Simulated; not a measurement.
**LaTe2: Wannier inputs, tried as typed**

Aim: run 5 Wannier inputs for LaTe2 as typed, and read from each log whether it ends well.

Computed with an electronic-structure code (plane waves, PAW; the settings change from run to run, as each input shows, unless a step's input says otherwise).

4 further runs of the same task are left out: 4 that didn't finish.

### Step 1. The starting structure

The structure is tetragonal, space group P4/nmm (No. 129). The conventional cell has a = 4.581 Å, b = 4.581 Å, c = 9.262 Å, α = 90.00°, β = 90.00°, γ = 90.00°. La (site symmetry 4mm) has 9 Te at 3.34 to 3.41 Å as nearest neighbours. Te (site symmetry -4m2) is surrounded by 4 Te at 3.24 Å and 4 La at 3.41 Å. Around Te (site symmetry 4mm) lie 5 La at 3.34 to 3.35 Å.

As a file:

```
CELL_PARAMETERS angstrom
4.58086 0.00000 0.00000
0.00000 4.58086 0.00000
0.00000 0.00000 9.26211
ATOMIC_POSITIONS crystal
La 0.50000 0.00000 0.27313
La 0.00000 0.50000 0.72687
Te 0.00000 0.00000 0.00000
Te 0.50000 0.50000 0.00000
Te 0.50000 0.00000 0.63335
Te 0.00000 0.50000 0.36665
```

The cell was relaxed beforehand with r2SCAN; those runs aren't shown. No run includes spin-orbit coupling, which matters for La, Te.

### Step 2. Try 1

input.yaml reads:

```yaml
crystal:
  lattice:
    - [4.5808582197, 0.0, 0.0]
    - [0.0, 4.5808582197, 0.0]
    - [0.0, 0.0, 9.2621116814]
  atoms:
    - { symbol: La, position: [0.5, 0.0, 0.2731285546] }
    - { symbol: La, position: [0.0, 0.5, 0.7268714454] }
    - { symbol: Te, position: [0.0, 0.0, 0.0] }
    - { symbol: Te, position: [0.5, 0.5, 0.0] }
    - { symbol: Te, position: [0.5, 0.0, 0.633349117] }
    - { symbol: Te, position: [0.0, 0.5, 0.366650883] }
kpoints:
  mp_grid: { grid: [4, 4, 2] }
  band_path:
    path:
      - [[0.0, 0.0, 0.0], [-1.98021968658e-51, 0.5, 0.0], [0.5, 0.5, 0.0], [0.0, 0.0, 0.0], [0.0, 0.0, 0.5], [-1.98021968658e-51, 0.5, 0.5], [0.5, 0.5, 0.5], [0.0, 0.0, 0.5]]
      - [[-1.98021968658e-51, 0.5, 0.0], [-1.98021968658e-51, 0.5, 0.5]]
      - [[0.5, 0.5, 0.0], [0.5, 0.5, 0.5]]
    npoints: 10
hamiltonian:
  xc: pbe
scf:
  occupations: { method: fermi_dirac, width: 0.02 }
  n_extra_bands: 6
output:
  forces: false
  stress: false
  eigenvalues: true
  wannier:
    kmesh: [4, 4, 2]
    projections: [{ species: Te, l: s, shell: 5 }, { species: Te, l: p, shell: 5 }]
    minimise: true
    write_hr: true
    conv_tol: 1.0e-08
    max_iter: 3000
```

Run with:

```
$ dft run input.yaml --threads 4 --pin off --max-ram 5529MiB --backend cpu --events-out ev --progress --plain --runs-dir out
```

The log of the run (excerpt; [...] marks lines left out):

```text
Warning: RAYON_NUM_THREADS=4 ignored (pool sized by the plan → 4); use --threads N
La: projections on atomic orbitals take those of the free atom [Kr 4d10] 4f0 5s2 5p6 5d1 6s2, of charge +0.00 (hamiltonian.pseudopotentials.projection_atoms); the dataset's partial waves leave at most 1.9e-5 of an orbital's norm unspanned inside its sphere
scf.n_extra_bands = 6 over 43 filled bands (N_el = 86.0): the run solves 49 bands
[...]
Pseudopotentials: kind: paw
Pseudopotential: La, paw, valence charge 11, recommended cutoff 420 eV (normal), La.paw
Pseudopotential: Te, paw, valence charge 16, recommended cutoff 420 eV (normal), Te.paw
Functional definition: PBE
[...]
Crystal: 6 atoms, lattice volume = 194.359 Å³
Basis set: ecut = 420 eV, 3799 PW (Γ)
Bands: 49, of which v1, the nominal top of the filled ones, is band 43 counted from 1 (42 counted from 0)
Symmetry: 16 space group operations
Space group: P4/nmm (ITA 129), of the structure as read, at distance tolerance 5.8e-5 Å
k-points: 12 of 32
[...]
SCF iter   1: F=—  HF=-40428.374304 eV  |F-HF|=—  |Δ(HF+E_count)|=         —  Δρ=3.72e-3  dr2=3.13e-2  ethr=1.77e-3  ⟨swp⟩=9.2  Hψ=2407  notcnv=0
[...]
SCF iter   7: F=-40428.375280 eV  HF=-40428.375280 eV  |F-HF|=2.04e-8  |Δ(HF+E_count)|=   1.02e-7  Δρ=3.31e-6  dr2=2.02e-8  ethr=1.16e-10  ⟨swp⟩=9.1  Hψ=1926  notcnv=0
[...]
NSCF: frozen V_eff on 93 k-points
NSCF: frozen V_eff on 15 k-points
WARN: eigensolver did not converge in 9 slots of this pass, the one above among them; of largest residual over every band (k=6): 2 band(s) unlocked (lowest unlocked band 47, counted from 0; max residual 7.77e-4 eV among the unlocked bands, 7.77e-4 eV over every band); of lowest unlocked [...]
the Wannier pass solved 15 of the 32 points of its mesh, and has the states at the others by symmetry: states obtained by the crystal's operations at points that were solved too leave a residual of 2.90e-13 eV (read by the count's bands and the next), within 1.67e-5 eV
NSCF: frozen V_eff on 15 k-points
the Wannier pass solved 15 of the 32 points of its mesh, and has the states at the others by symmetry: states obtained by the crystal's operations at points that were solved too leave a residual of 4.71e-13 eV (read by the count's bands and the next), within 1.67e-5 eV
SCF converged after 7 iterations
Free energy (F): -40428.375280 eV
[...]
E sigma→0 (E₀):  -40428.374665 eV
Entropy (-TS):   -0.001229 eV (-0.205 meV/atom)
Fermi energy:    10.579847 eV
[...]
--- Band table (eV; the first three rows and the last of 12) ---
[...]
Wannier search: line search 1 of at most 3000: gauge-dependent spread (as the search counts it) 12.7405782 Å², largest recent change 7.7e-1 Å² and fall left 5.1e-3 Å² against conv_tol 1.0e-8 Å², 0 stops escaped
WARN: <dir> 124 periodic images of 118 elements of H(R) lie 4.88e-4 to 1.95e-3 Å beyond their element's nearest image, near the 9.77e-4 Å window within which an element is shared among its images; whether they share it moves the interpolated H(k) by 3.7e-2 eV (Frobenius norm, root mean [...]
```

Run time: 18 s. Hardware: 4 threads of Arm Neoverse V1, shared host; peak memory 0.76 GiB.

The run ended, but the log doubts its result. The cause: the eigensolver left some bands unconverged. The analysis is set aside.

### Step 3. Try 2

input.yaml, as its differences from that of step 2:

```diff
@@ -30,3 +30,3 @@
   wannier:
-    kmesh: [4, 4, 2]
+    kmesh: [6, 6, 4]
     projections: [{ species: Te, l: s, shell: 5 }, { species: Te, l: p, shell: 5 }]
```

Run with:

```
$ dft run input.yaml --threads 4 --pin off --max-ram 5529MiB --backend cpu --events-out ev --progress --plain --runs-dir out
```

The log of the run (excerpt; [...] marks lines left out):

```text
Warning: RAYON_NUM_THREADS=4 ignored (pool sized by the plan → 4); use --threads N
La: projections on atomic orbitals take those of the free atom [Kr 4d10] 4f0 5s2 5p6 5d1 6s2, of charge +0.00 (hamiltonian.pseudopotentials.projection_atoms); the dataset's partial waves leave at most 1.9e-5 of an orbital's norm unspanned inside its sphere
scf.n_extra_bands = 6 over 43 filled bands (N_el = 86.0): the run solves 49 bands
[...]
[... 4 set-up lines as earlier in the session ...]
[...]
Crystal: 6 atoms, lattice volume = 194.359 Å³
Basis set: ecut = 420 eV, 3799 PW (Γ)
Bands: 49, of which v1, the nominal top of the filled ones, is band 43 counted from 1 (42 counted from 0)
[... 2 set-up lines as earlier in the session ...]
k-points: 12 of 32
[...]
SCF iter   1: F=—  HF=-40428.374304 eV  |F-HF|=—  |Δ(HF+E_count)|=         —  Δρ=3.72e-3  dr2=3.13e-2  ethr=1.77e-3  ⟨swp⟩=9.2  Hψ=2407  notcnv=0
[...]
WARN: eigensolver did not converge in 21 slots of this pass, the one above among them; of largest residual over every band (k=18): 1 band(s) unlocked (lowest unlocked band 48, counted from 0; max residual 3.42e-3 eV among the unlocked bands, 3.42e-3 eV over every band); of lowest unlocked [...]
the Wannier pass solved 34 of the 144 points of its mesh, and has the states at the others by symmetry: states obtained by the crystal's operations at points that were solved too leave a residual of 3.50e-13 eV (read by the count's bands and the next), within 6.67e-6 eV
NSCF: frozen V_eff on 34 k-points
the Wannier pass solved 34 of the 144 points of its mesh, and has the states at the others by symmetry: states obtained by the crystal's operations at points that were solved too leave a residual of 4.47e-13 eV (read by the count's bands and the next), within 6.67e-6 eV
SCF converged after 7 iterations
Free energy (F): -40428.375280 eV
[...]
E sigma→0 (E₀):  -40428.374665 eV
Entropy (-TS):   -0.001229 eV (-0.205 meV/atom)
Fermi energy:    10.579847 eV
[...]
--- Band table (eV; the first three rows and the last of 12) ---
[...]
Wannier search: line search 1 of at most 3000: gauge-dependent spread (as the search counts it) 13.6290269 Å², largest recent change 1.0e0 Å² and fall left 2.7e-3 Å² against conv_tol 1.0e-8 Å², 0 stops escaped
WARN: <dir> 432 periodic images of 412 elements of H(R) lie 4.88e-4 to 1.95e-3 Å beyond their element's nearest image, near the 9.77e-4 Å window within which an element is shared among its images; whether they share it moves the interpolated H(k) by 3.5e-3 eV (Frobenius norm, root mean [...]
```

Run time: 35 s. Hardware: 4 threads of Arm Neoverse V1, shared host; peak memory 0.98 GiB.

The run ended, but the log doubts its result. The cause: the eigensolver left some bands unconverged. The analysis is set aside.

### Step 4. Try 3

input.yaml, as its differences from that of step 3:

```diff
@@ -30,4 +30,4 @@
   wannier:
-    kmesh: [6, 6, 4]
-    projections: [{ species: Te, l: s, shell: 5 }, { species: Te, l: p, shell: 5 }]
+    kmesh: [4, 4, 2]
+    projections: [{ species: Te, l: p, shell: 5 }]
     minimise: true
```

Run with:

```
$ dft run input.yaml --threads 4 --pin off --max-ram 5529MiB --backend cpu --events-out ev --progress --plain --runs-dir out
```

The log of the run (excerpt; [...] marks lines left out):

```text
Warning: RAYON_NUM_THREADS=4 ignored (pool sized by the plan → 4); use --threads N
La: projections on atomic orbitals take those of the free atom [Kr 4d10] 4f0 5s2 5p6 5d1 6s2, of charge +0.00 (hamiltonian.pseudopotentials.projection_atoms); the dataset's partial waves leave at most 1.9e-5 of an orbital's norm unspanned inside its sphere
scf.n_extra_bands = 6 over 43 filled bands (N_el = 86.0): the run solves 49 bands
[...]
[... 4 set-up lines as earlier in the session ...]
[...]
Crystal: 6 atoms, lattice volume = 194.359 Å³
Basis set: ecut = 420 eV, 3799 PW (Γ)
Bands: 49, of which v1, the nominal top of the filled ones, is band 43 counted from 1 (42 counted from 0)
[... 2 set-up lines as earlier in the session ...]
k-points: 12 of 32
[...]
WARN: eigensolver did not converge in 9 slots of this pass, the one above among them; of largest residual over every band (k=6): 2 band(s) unlocked (lowest unlocked band 47, counted from 0; max residual 7.77e-4 eV among the unlocked bands, 7.77e-4 eV over every band); of lowest unlocked [...]
NSCF: frozen V_eff on 15 k-points
the Wannier pass solved 15 of the 32 points of its mesh, and has the states at the others by symmetry: states obtained by the crystal's operations at points that were solved too leave a residual of 4.42e-13 eV (read by the count's bands and the next), within 1.67e-5 eV
NSCF: frozen V_eff on 15 k-points
the Wannier pass solved 15 of the 32 points of its mesh, and has the states at the others by symmetry: states obtained by the crystal's operations at points that were solved too leave a residual of 3.74e-13 eV (read by the count's bands and the next), within 1.67e-5 eV
SCF converged after 7 iterations
Free energy (F): -40428.375280 eV
[...]
E sigma→0 (E₀):  -40428.374665 eV
Entropy (-TS):   -0.001229 eV (-0.205 meV/atom)
Fermi energy:    10.579847 eV
[...]
--- Band table (eV; the first three rows and the last of 12) ---
[...]
Wannier search: line search 1 of at most 3000: gauge-dependent spread (as the search counts it) 1.6892123 Å², largest recent change 8.7e-2 Å² and fall left 8.6e-5 Å² against conv_tol 1.0e-8 Å², 0 stops escaped
```

It took 24 s on 4 threads of Arm Neoverse V1, shared host; peak memory 0.76 GiB.

The run ended, but the log doubts its result. The cause: the eigensolver left some bands unconverged. The analysis is set aside.

### Step 5. Try 4

input.yaml, as its differences from that of step 4:

```diff
@@ -31,3 +31,3 @@
     kmesh: [4, 4, 2]
-    projections: [{ species: Te, l: p, shell: 5 }]
+    projections: [{ species: La, l: d, shell: 5 }, { species: Te, l: p, shell: 5 }]
     minimise: true
@@ -36 +36,5 @@
     max_iter: 3000
+  write_density: true
+  write_potential: true
+  elf: true
+  volumetric_format: npy
```

Run with:

```
$ dft run input.yaml --threads 4 --pin off --max-ram 5529MiB --backend cpu --events-out ev --progress --plain --runs-dir out
```

The log of the run (excerpt; [...] marks lines left out):

```text
Warning: RAYON_NUM_THREADS=4 ignored (pool sized by the plan → 4); use --threads N
La: projections on atomic orbitals take those of the free atom [Kr 4d10] 4f0 5s2 5p6 5d1 6s2, of charge +0.00 (hamiltonian.pseudopotentials.projection_atoms); the dataset's partial waves leave at most 1.9e-5 of an orbital's norm unspanned inside its sphere
scf.n_extra_bands = 6 over 43 filled bands (N_el = 86.0): the run solves 49 bands
[...]
[... 4 set-up lines as earlier in the session ...]
[...]
Crystal: 6 atoms, lattice volume = 194.359 Å³
Basis set: ecut = 420 eV, 3799 PW (Γ)
Bands: 49, of which v1, the nominal top of the filled ones, is band 43 counted from 1 (42 counted from 0)
[... 2 set-up lines as earlier in the session ...]
k-points: 12 of 32
[...]
WARN: eigensolver did not converge in 9 slots of this pass, the one above among them; of largest residual over every band (k=6): 2 band(s) unlocked (lowest unlocked band 47, counted from 0; max residual 7.77e-4 eV among the unlocked bands, 7.77e-4 eV over every band); of lowest unlocked [...]
NSCF: frozen V_eff on 15 k-points
the Wannier pass solved 15 of the 32 points of its mesh, and has the states at the others by symmetry: states obtained by the crystal's operations at points that were solved too leave a residual of 3.44e-13 eV (read by the count's bands and the next), within 1.67e-5 eV
NSCF: frozen V_eff on 15 k-points
the Wannier pass solved 15 of the 32 points of its mesh, and has the states at the others by symmetry: states obtained by the crystal's operations at points that were solved too leave a residual of 5.96e-13 eV (read by the count's bands and the next), within 1.67e-5 eV
SCF converged after 7 iterations
Free energy (F): -40428.375280 eV
[...]
E sigma→0 (E₀):  -40428.374665 eV
Entropy (-TS):   -0.001229 eV (-0.205 meV/atom)
Fermi energy:    10.579847 eV
[...]
--- Band table (eV; the first three rows and the last of 12) ---
[...]
Wannier search: line search 1 of at most 3000: gauge-dependent spread (as the search counts it) 6.3998804 Å², largest recent change 1.2e0 Å² and fall left 2.4e-3 Å² against conv_tol 1.0e-8 Å², 0 stops escaped
```

Run time: 29 s. Hardware: 4 threads of Arm Neoverse V1, shared host; peak memory 0.79 GiB.

The run ended, but the log doubts its result. The cause: the eigensolver left some bands unconverged. The analysis is set aside.

### Step 6. Try 5

input.yaml, as its differences from that of step 5:

```diff
@@ -31,3 +31,3 @@
     kmesh: [4, 4, 2]
-    projections: [{ species: La, l: d, shell: 5 }, { species: Te, l: p, shell: 5 }]
+    projections: [{ species: La, l: d, shell: 5 }]
     minimise: true
@@ -36,5 +36 @@
     max_iter: 3000
-  write_density: true
-  write_potential: true
-  elf: true
-  volumetric_format: npy
```

Run with:

```
$ dft run input.yaml --threads 4 --pin off --max-ram 5529MiB --backend cpu --events-out ev --progress --plain --runs-dir out
```

The log of the run (excerpt; [...] marks lines left out):

```text
Warning: RAYON_NUM_THREADS=4 ignored (pool sized by the plan → 4); use --threads N
La: projections on atomic orbitals take those of the free atom [Kr 4d10] 4f0 5s2 5p6 5d1 6s2, of charge +0.00 (hamiltonian.pseudopotentials.projection_atoms); the dataset's partial waves leave at most 1.9e-5 of an orbital's norm unspanned inside its sphere
scf.n_extra_bands = 6 over 43 filled bands (N_el = 86.0): the run solves 49 bands
[...]
[... 4 set-up lines as earlier in the session ...]
[...]
Crystal: 6 atoms, lattice volume = 194.359 Å³
Basis set: ecut = 420 eV, 3799 PW (Γ)
Bands: 49, of which v1, the nominal top of the filled ones, is band 43 counted from 1 (42 counted from 0)
[... 2 set-up lines as earlier in the session ...]
k-points: 12 of 32
[...]
WARN: eigensolver did not converge in 9 slots of this pass, the one above among them; of largest residual over every band (k=6): 2 band(s) unlocked (lowest unlocked band 47, counted from 0; max residual 7.77e-4 eV among the unlocked bands, 7.77e-4 eV over every band); of lowest unlocked [...]
NSCF: frozen V_eff on 15 k-points
the Wannier pass solved 15 of the 32 points of its mesh, and has the states at the others by symmetry: states obtained by the crystal's operations at points that were solved too leave a residual of 5.46e-13 eV (read by the count's bands and the next), within 1.67e-5 eV
NSCF: frozen V_eff on 15 k-points
the Wannier pass solved 15 of the 32 points of its mesh, and has the states at the others by symmetry: states obtained by the crystal's operations at points that were solved too leave a residual of 5.64e-13 eV (read by the count's bands and the next), within 1.67e-5 eV
SCF converged after 7 iterations
Free energy (F): -40428.375280 eV
[...]
E sigma→0 (E₀):  -40428.374665 eV
Entropy (-TS):   -0.001229 eV (-0.205 meV/atom)
Fermi energy:    10.579847 eV
[...]
--- Band table (eV; the first three rows and the last of 12) ---
[...]
Wannier search: line search 1 of at most 3000: gauge-dependent spread (as the search counts it) 2.3898811 Å², largest recent change 1.5e-1 Å² and fall left 2.8e-4 Å² against conv_tol 1.0e-8 Å², 0 stops escaped
```

Wall time 33 s (4 threads of Arm Neoverse V1, shared host); peak memory 0.76 GiB.

The run ended, but the log doubts its result. The cause: the eigensolver left some bands unconverged. The analysis is set aside.

### Step 7. How the runs ended

```tsv
try	settings	ended	fault	time
1	PBE, 16 functions, 4×4×2	ended with warnings	the eigensolver left some bands unconverged	18 s
2	PBE, 16 functions, 6×6×4	ended with warnings	the eigensolver left some bands unconverged	35 s
3	PBE, 12 functions, 4×4×2	ended with warnings	the eigensolver left some bands unconverged	24 s
4	PBE, 22 functions, 4×4×2	ended with warnings	the eigensolver left some bands unconverged	29 s
5	PBE, 10 functions, 4×4×2	ended with warnings	the eigensolver left some bands unconverged	33 s
```

5 ended with warnings. No run passed without a fault or warning, so no result is quoted.
